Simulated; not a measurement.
All numbers below come from DFT PBE, scalar-relativistic, plane waves, PAW. Cutoff 420 eV, Γ-centred meshes of about 0.25 Å⁻¹ or finer for metals and 0.3 Å⁻¹ for insulators (2π included), Gaussian smearing. No spin polarisation.

All energies are static (0 K, no zero-point motion).

Compare these two cells of Si4Mo, each relaxed at this level.

A.

```
Si Mo
1.0
     0.00000    3.98201    4.29167
     2.37614    0.00000    4.29167
     2.37614    3.98201    0.00000
Si Mo
4 1
Direct
  0.00000 0.50000 0.00000
  0.16962 0.83038 0.16962
  0.83038 0.16962 0.83038
  0.50000 0.00000 0.50000
  0.50000 0.50000 0.50000
```

B.

```
Si Mo
1.0
    -2.31935    2.67033    3.25570
     2.31935   -2.67033    3.25570
     2.31935    2.67033   -3.25570
Si Mo
4 1
Direct
  0.04783 0.32304 0.72479
  0.95217 0.67697 0.27521
  0.40176 0.67697 0.72479
  0.59824 0.32304 0.27521
  0.00000 0.00000 0.00000
```

Question: Which is lower in energy, and by how much?

Answer: B is lower, by 88 meV/atom. A has space group Fmmm (No. 69), 16.2 Å³/atom and no gap on its mesh; B has space group Immm (No. 71), 16.1 Å³/atom and no gap. Counting Si atoms around Mo (those within 1.25 times the shortest such distance or 1.15 times the sum of covalent radii; a plus sign parts nearer from farther groups), A has Mo 10 and B has Mo 4+8. A holds Si–Si chains (shortest 2.38 Å); B holds Si–Si bonds in all directions (shortest 2.30 Å). Even the lower one lies +0.13 eV/atom against the reference forms of the elements (uncorrected), so neither is stable at this level. Both come from trial cells of a structure search, whose lowest cell (I4/mmm, 14.0 Å³/atom) lies 75 meV/atom below the lower of the two.

Trial moments fell under 0.15 μB along the way in Fmmm and Immm; another start might hold them. With atoms moved at random, B came back. A had no clear such test and can be a saddle point. Some types were kept out of the candidates beforehand, so the set may lack a known form.

The preference for B probably comes from its silicon framework. The two volumes are nearly equal, so packing density hardly separates them. In A the shortest Si–Si contacts form straight chains, a poor match to silicon's preference for tetrahedral directional bonds. In B silicon forms four-membered rings joined by longer contacts, which spreads covalent bonding over three dimensions, though the ring angles remain strained. Mo d–Si p bonding contributes in both cells, and its share of the energy difference cannot be isolated from these data.

The much denser I4/mmm cell is lower still, which suggests that an open silicon network is not the best arrangement at this composition and that closer metal–silicon packing can outweigh it. Even that cell remains above the elements. This fits the known chemistry of the system, where the disilicide is the most silicon-rich established compound and excess silicon separates out. Decomposition into disilicide and silicon is therefore the more demanding test of stability, and the ordering of A and B concerns only two unstable arrangements.

Wall-clock times with 5 atoms in the input, where recorded: PBE single point (2 runs), 20 to 21 s each; PBE cell relaxation (3 runs), 44 s to 2.5 min each. They ran on one thread of Intel Xeon at 2.7 GHz. Launch command: `dft run input.yaml --threads 1 --pin off --max-ram 2560MiB --backend cpu --events-out ev --progress --plain --runs-dir out`. This isn't a like-for-like benchmark. The hosts were shared, so the times are rough. The program was a development build.
